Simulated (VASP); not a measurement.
# CdTe (distorted rocksalt): a PBE single-point calculation in VASP

INCAR

```
PREC = Accurate
GGA = PE
LASPH = .TRUE.
IBRION = -1
ENCUT = 520
ISMEAR = -1
NELM = 120
LWAVE = .FALSE.
SIGMA = 0.02
LREAL = .FALSE.
NSW = 0
EDIFF = 1E-7
ISIF = 2
NBANDS = 16
LCHARG = .FALSE.
```

KPOINTS

```
KPOINTS created by Atomic Simulation Environment
0
Gamma
6 6 6
0 0 0
```

POSCAR

```
Cd Te
 1.0000000000000000
    -0.0580000000000000    3.0783999999999998    3.0945000000000000
     3.0729000000000002   -0.0809000000000000    3.1173999999999999
     2.9287000000000001    2.9571000000000001    0.0633000000000000
 Cd  Te
   1   1
Cartesian
  2.8111232500000001  5.8766107700000001  3.2151321600000000
  2.9241129800000003  2.9273864800000000  3.3274232500000003
```

VASP ran with the recommended PBE PAW datasets (18 valence electrons in the cell).

Command

```
mpirun -np 1 vasp_std
```

OSZICAR

```
N       E                     dE             d eps       ncg     rms          rms(c)
DAV:   1     0.100551141989E+03    0.10055E+03   -0.84219E+03  3584   0.100E+03
DAV:   2    -0.132611325532E+01   -0.10188E+03   -0.96519E+02  4424   0.240E+02
DAV:   3    -0.465620831830E+01   -0.33301E+01   -0.33246E+01  4288   0.448E+01
DAV:   4    -0.468013475016E+01   -0.23926E-01   -0.23925E-01  5096   0.347E+00
DAV:   5    -0.468038570404E+01   -0.25095E-03   -0.25095E-03  4496   0.267E-01    0.557E+00
DAV:   6    -0.441426152174E+01    0.26612E+00   -0.41489E-01  4240   0.744E+00    0.462E+00
DAV:   7    -0.439426882257E+01    0.19993E-01   -0.10787E-01  4384   0.224E+00    0.173E+00
DAV:   8    -0.439411281148E+01    0.15601E-03   -0.14253E-02  3936   0.140E+00    0.488E-01
DAV:   9    -0.439397266116E+01    0.14015E-03   -0.20531E-03  4560   0.532E-01    0.754E-02
DAV:  10    -0.439390542383E+01    0.67237E-04   -0.26572E-04  4176   0.177E-01    0.516E-02
DAV:  11    -0.439391373924E+01   -0.83154E-05   -0.38633E-05  4616   0.381E-02    0.196E-02
DAV:  12    -0.439391905319E+01   -0.53139E-05   -0.16141E-05  3768   0.265E-02    0.978E-03
DAV:  13    -0.439391700952E+01    0.20437E-05   -0.39123E-06  3976   0.137E-02    0.353E-03
DAV:  14    -0.439391697060E+01    0.38917E-07   -0.26390E-07  4720   0.336E-03
   1 F= -.43939170E+01 E0= -.43930025E+01  d E =-.182899E-02
```

From OUTCAR

```
k-points           NKPTS =    112   k-points in BZ     NKDIM =    112   number of bands    NBANDS=     16

   NELECT =      18.0000    total number of electrons

   dimension x,y,z NGX =    32 NGY =   36 NGZ =   32
   dimension x,y,z NGXF=    64 NGYF=   72 NGZF=   64

  energy-cutoff  :      520.00
  volume of cell :       56.89
      direct lattice vectors                 reciprocal lattice vectors
    -0.058000000  3.078400000  3.094500000    -0.162118011  0.157053006  0.163879522
     3.072900000 -0.080900000  3.117400000     0.157412768 -0.159357610  0.161478884
     2.928700000  2.957100000  0.063300000     0.173074558  0.170314158 -0.166184126

 k-points in reciprocal lattice and weights: KPOINTS created by Atomic Simulation Env
   0.00000000  0.00000000  0.00000000       0.005
   0.16666667  0.00000000 -0.00000000       0.009
   0.33333333  0.00000000 -0.00000000       0.009
   0.50000000  0.00000000 -0.00000000       0.005
   0.00000000  0.16666667  0.00000000       0.009
   0.16666667  0.16666667 -0.00000000       0.009
   0.33333333  0.16666667  0.00000000       0.009
   0.50000000  0.16666667 -0.00000000       0.009
   ...

 E-fermi :   4.0500

 k-point     1 :       0.0000    0.0000    0.0000
  band No.  band energies     occupation
      1      -7.6386      2.00000
      2      -4.4112      2.00000
      3      -4.4018      2.00000
      4      -4.3661      2.00000
      5      -4.3623      2.00000
      6      -4.3452      2.00000
      7       3.2148      2.00000
      8       3.5249      2.00000
      9       3.8385      1.99995
     10       4.2467      0.00011
     11      10.5207      0.00000
     12      10.8020      0.00000
     13      11.3595      0.00000
     14      11.5394      0.00000
     15      11.9151      0.00000
     16      12.1052      0.00000

 k-point     2 :       0.1667    0.0000   -0.0000
  band No.  band energies     occupation
      1      -7.4338      2.00000
      2      -4.4470      2.00000
      3      -4.4281      2.00000
      4      -4.3725      2.00000
      5      -4.3437      2.00000
      6      -4.3302      2.00000
      7       1.4155      2.00000
      8       3.4791      2.00000
      9       3.8779      1.99963
     10       5.9789      0.00000
     11       9.5093      0.00000
     12      10.0397      0.00000
     13      10.2707      0.00000
     14      11.5072      0.00000
     15      11.6974      0.00000
     16      12.2783      0.00000

 k-point     3 :       0.3333    0.0000   -0.0000
  band No.  band energies     occupation
      1      -6.9389      2.00000
      2      -4.5168      2.00000
      3      -4.4845      2.00000
      4      -4.3950      2.00000
      5      -4.3072      2.00000
      6      -4.2916      2.00000
      7      -0.4753      2.00000
      8       3.7187      2.00000
      9       4.0126      1.73334
     10       6.8171      0.00000
     11       8.4823      0.00000
     12       8.9064      0.00000
     13       9.0183      0.00000
     14      12.2012      0.00000
     15      12.9958      0.00000
     16      13.8030      0.00000

 k-point     4 :       0.5000    0.0000   -0.0000
  band No.  band energies     occupation
      1      -6.6224      2.00000
      2      -4.5480      2.00000
      3      -4.5103      2.00000
      4      -4.4203      2.00000
      5      -4.2898      2.00000
      6      -4.2714      2.00000
      7      -1.2687      2.00000
      8       3.8660      1.99980
      9       4.1037      0.12759
     10       6.7529      0.00000
     11       7.9830      0.00000
     12       8.3689      0.00000
     13       8.8676      0.00000
     14      13.8581      0.00000
     15      14.2984      0.00000
     16      15.2811      0.00000

 k-point     5 :       0.0000    0.1667    0.0000
  band No.  band energies     occupation
      1      -7.4392      2.00000
      2      -4.4457      2.00000
      3      -4.4266      2.00000
      4      -4.3693      2.00000
      5      -4.3463      2.00000
      6      -4.3296      2.00000
      7       1.3290      2.00000
      8       3.5835      2.00000
      9       3.8816      1.99956
     10       5.9874      0.00000
     11       9.5297      0.00000
     12      10.0475      0.00000
     13      10.3669      0.00000
     14      11.4522      0.00000
     15      11.8376      0.00000
     16      12.2730      0.00000

 k-point     6 :       0.1667    0.1667   -0.0000
  band No.  band energies     occupation
      1      -7.3817      2.00000
      2      -4.4529      2.00000
      3      -4.3898      2.00000
      4      -4.3793      2.00000
      5      -4.3390      2.00000
      6      -4.3248      2.00000
      7       1.7956      2.00000
      8       2.7634      2.00000
      9       3.3986      2.00000
     10       6.3466      0.00000
     11       8.6663      0.00000
     12       9.6805      0.00000
     13      10.8627      0.00000
     14      11.2045      0.00000
     15      13.1337      0.00000
     16      13.6731      0.00000

 k-point     7 :       0.3333    0.1667    0.0000
  band No.  band energies     occupation
      1      -7.0301      2.00000
      2      -4.4460      2.00000
      3      -4.4166      2.00000
      4      -4.3889      2.00000
      5      -4.2939      2.00000
      6      -4.2855      2.00000
      7       0.2282      2.00000
      8       2.9193      2.00000
      9       3.2374      2.00000
     10       5.9782      0.00000
     11       8.5674      0.00000
     12       9.5388      0.00000
     13      10.5190      0.00000
     14      11.4954      0.00000
     15      13.7839      0.00000
     16      14.6378      0.00000

 k-point     8 :       0.5000    0.1667   -0.0000
  band No.  band energies     occupation
      1      -6.6884      2.00000
      2      -4.4836      2.00000
      3      -4.4187      2.00000
      4      -4.3725      2.00000
      5      -4.2673      2.00000
      6      -4.2267      2.00000
      7      -0.9392      2.00000
      8       2.5339      2.00000
      9       3.5042      2.00000
     10       6.2325      0.00000
     11       8.3511      0.00000
     12       9.4396      0.00000
     13      10.5448      0.00000
     14      11.8421      0.00000
     15      15.0572      0.00000
     16      15.5390      0.00000

 k-point     9 :      -0.3333    0.1667    0.0000
  band No.  band energies     occupation
      1      -6.7602      2.00000
      2      -4.5048      2.00000
      3      -4.4451      2.00000
      4      -4.3632      2.00000
      5      -4.2853      2.00000
      6      -4.2568      2.00000
      7      -0.6808      2.00000
      8       2.1195      2.00000
      9       4.0016      1.83659
     10       7.1186      0.00000
     11       8.2577      0.00000
     12       8.9010      0.00000
     13      10.5362      0.00000
     14      13.0833      0.00000
     15      13.4613      0.00000
     16      14.3175      0.00000

 k-point    10 :      -0.1667    0.1667    0.0000
  band No.  band energies     occupation
      1      -7.1584      2.00000
      2      -4.4762      2.00000
      3      -4.4559      2.00000
      4      -4.3685      2.00000
      5      -4.3180      2.00000
      6      -4.3104      2.00000
      7       0.4339      2.00000
      8       2.4984      2.00000
      9       4.2147      0.00053
     10       7.4754      0.00000
     11       8.5022      0.00000
     12       9.1867      0.00000
     13       9.8284      0.00000
     14      12.1115      0.00000
     15      12.9953      0.00000
     16      13.5965      0.00000

 k-point    11 :      -0.0000    0.3333   -0.0000
  band No.  band energies     occupation
      1      -6.9596      2.00000
      2      -4.5004      2.00000
      3      -4.4834      2.00000
      4      -4.3925      2.00000
      5      -4.3094      2.00000
      6      -4.2932      2.00000
      7      -0.5582      2.00000
      8       3.7823      2.00000
      9       4.0243      1.56696
     10       6.9140      0.00000
     11       8.6066      0.00000
     12       8.9222      0.00000
     13       9.1255      0.00000
     14      12.2623      0.00000
     15      13.0266      0.00000
     16      13.6985      0.00000

 k-point    12 :       0.1667    0.3333    0.0000
  band No.  band energies     occupation
      1      -7.0436      2.00000
      2      -4.4389      2.00000
      3      -4.4104      2.00000
      4      -4.3857      2.00000
      5      -4.2997      2.00000
      6      -4.2864      2.00000
      7       0.1564      2.00000
      8       2.9628      2.00000
      9       3.2409      2.00000
     10       6.0269      0.00000
     11       8.7154      0.00000
     12       9.5834      0.00000
     13      10.5862      0.00000
     14      11.5372      0.00000
     15      13.8205      0.00000
     16      14.5655      0.00000

 ...

  Total        0.3050367      0.4345250      0.5105703      0.3720983     -0.1097393     -0.1673402
  in kB        8.5900194     12.2364919     14.3779735     10.4785157     -3.0903255     -4.7124022
  external PRESSURE =      11.7348282 kB  Pullay stress =       0.0000000 kB

 POSITION                                       TOTAL-FORCE (eV/Angst)
 -----------------------------------------------------------------------------------
      2.81112      5.87661      3.21513         0.010333      0.107098      0.107195
      2.92411      2.92739      3.32742        -0.010333     -0.107098     -0.107195
 -----------------------------------------------------------------------------------
    total drift:                               -0.000032     -0.000012      0.000190

  FREE ENERGIE OF THE ION-ELECTRON SYSTEM (eV)
  ---------------------------------------------------
  free  energy   TOTEN  =        -4.3939169706 eV

  energy  without entropy=       -4.3920879761  energy(sigma->0) =       -4.39300247
```

| Item | Value |
| --- | --- |
| gap between bands v and c on the k mesh | -1.49 eV (bands overlap: a metal) |
| least direct gap on the k mesh | 0.41 eV |
| pressure | 1.2 GPa |
| largest force | 0.15 eV/Å |

Band v is the last that the valence electrons fill when counted band by band, and c is the next.

The run took about 1.8 min on one core of a shared host (Intel Xeon Platinum 8488C) and held 0.25 GiB at most.
